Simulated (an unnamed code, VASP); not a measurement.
# One calculation of P, two programs

INCAR

```
PREC = Accurate
ENCUT = 600
EDIFF = 1E-7
ISMEAR = 0
SIGMA = 0.1
LREAL = False
LASPH = True
NELM = 100
ALGO = Normal
ISIF = 3
LWAVE = False
LCHARG = False
GGA = PE
IBRION = 2
NSW = 90
EDIFFG = -0.04
```

Contents of KPOINTS:

```
Automatic mesh
0
Gamma
  4 4 4
```

POSCAR

```
P
1.0
    0.0000000000      4.8070665269      2.7838085465
    3.2301367875      0.0000000000      2.7838085465
    3.2301367875      4.8070665269      0.0000000000
P
3
Direct
    0.3079300000      0.6920700000      0.6920700000
    0.6920700000      0.3079300000      0.3079300000
    0.8333300000      0.8333300000      0.1666700000
```

Input for the unnamed code:

```yaml
crystal:
  lattice:
    - [0.0, 4.8070665269, 2.7838085465]
    - [3.2301367875, 0.0, 2.7838085465]
    - [3.2301367875, 4.8070665269, 0.0]
  atoms:
    - { symbol: P, position: [0.30793, 0.69207, 0.69207] }
    - { symbol: P, position: [0.69207, 0.30793, 0.30793] }
    - { symbol: P, position: [0.83333, 0.83333, 0.16667] }
basis:
  ecutwfc: 420
kpoints:
  mp_grid: { grid: [4, 4, 4] }
hamiltonian:
  xc: pbe
scf:
  occupations: { method: gaussian, width: 0.1 }
  lower_state_search: "off"
output:
  forces: true
  stress: true
  eigenvalues: true
relax:
  adjacent_minimum: "off"
  f_tol: 0.04
  max_steps: 70
  cell: { stress_tol: 0.4 }
```

Alike in both runs: task relaxation of cell and atoms; functional PBE; k mesh 4 × 4 × 4; occupations gaussian, width 0.1 eV; no spin polarisation.

```csv
,VASP,unnamed code
version,VASP 6.6.1,unnamed code
potentials or method,"VASP PAW PBE potentials, release 64 (P)","scalar-relativistic, plane waves, PAW"
plane-wave cutoff (eV),600,420
valence electrons in the cell,15,15
```

|  | VASP | unnamed code | unnamed code less VASP |
| --- | --- | --- | --- |
| gap on the k mesh at the Fermi level, each at its own relaxed structure (eV) | none | none | - |
| relaxed volume (Å³/atom) | 17.50 | 17.68 | +0.178 |
| relaxed cell length with the largest relative difference (Å) | 4.444 | 4.484 | +0.0396 |
| energy change over the relaxation (meV/atom) | -134 | -134 | -0.1 |

A gap of «none» marks a metal or a gap that the smearing closes.

Caveats: the k mesh is coarse (spacing up to 0.41 Å⁻¹), so the values aren't converged; the volume moved by over 15 %.
